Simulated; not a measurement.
Level of theory: DFT PBE, scalar-relativistic, plane waves, PAW. Each cell gets a short relaxation within its symmetry: 420 eV, a coarse mesh through Γ, smearing of 0.15 eV, at most 16 steps to 0.08 eV/Å and 0.8 GPa. No spin polarisation. Energies are free energies per atom, good to about 0.1 eV/atom between metallic cells, end volumes are rough, and groups of ends are read at 0.1 Å.

Two unrelaxed guesses for RbBH4:

Cell 1.

Space group P3m1 (No. 156). a = 3.948 Å, b = 3.948 Å, c = 6.947 Å, α = 90.00°, β = 90.00°, γ = 120.00°
| atom | site | symmetry | x | y | z |
| --- | --- | --- | --- | --- | --- |
| Rb | 1a | 3m. | 0.0000 | 0.0000 | 0.5262 |
| B | 1a | 3m. | 0.0000 | 0.0000 | 0.0068 |
| H | 3d | .m. | 0.9041 | 0.0959 | 0.9272 |
| H | 1c | 3m. | 0.6667 | 0.3333 | 0.5816 |

Cell 2.

Space group Cmmm (No. 65). a = 5.086 Å, b = 8.134 Å, c = 3.889 Å, α = 90.00°, β = 90.00°, γ = 90.00°
```csv
atom,site,symmetry,x,y,z
Rb,2a,mmm,0.0000,0.0000,0.0000
B,2c,mmm,0.5000,0.0000,0.5000
H,4i,m2m,0.5000,0.1579,0.0000
H,4f,..2/m,0.2500,0.7500,0.5000
```

**Question.** Compare their energies before and after the relaxation.

**Answer.** As given, cell 2 is lower by 0.74 eV/atom. Relaxed, cell 1 is lower by 0.71 eV/atom, so the order turns round. Cell 1 goes from P3m1 at 15.6 Å³/atom to P-6m2 at 23.8 Å³/atom and gains 2.06 eV/atom. Cell 2 goes from Cmmm at 13.4 Å³/atom to Cmmm at 8.9 Å³/atom and gains 0.60 eV/atom. The closest pair in cell 1 goes from B–H at 0.86 Å to B–H at 1.20 Å. The closest pair in cell 2 goes from B–H at 2.33 Å to H–H at 1.21 Å. At the end: counting H atoms around B and Rb (those within 1.25 times the shortest such distance or 1.15 times the sum of covalent radii), cell 1 has Rb 3, B 3 and cell 2 has Rb 10, B 4.

With hydrogen, zero-point motion can shift such differences by 10 meV/atom or more.

Of two of the runs behind this (PBE cell relaxation; inputs of 6 atoms), the shorter took 7.2 s of wall time and the longer 13 s, on one thread of Arm Neoverse V2. Launch command: `dft run input.yaml --threads 1 --pin off --max-ram 2560MiB --backend cpu --events-out ev --progress --plain --runs-dir out`. The hosts were shared with other jobs. The program was a development build.
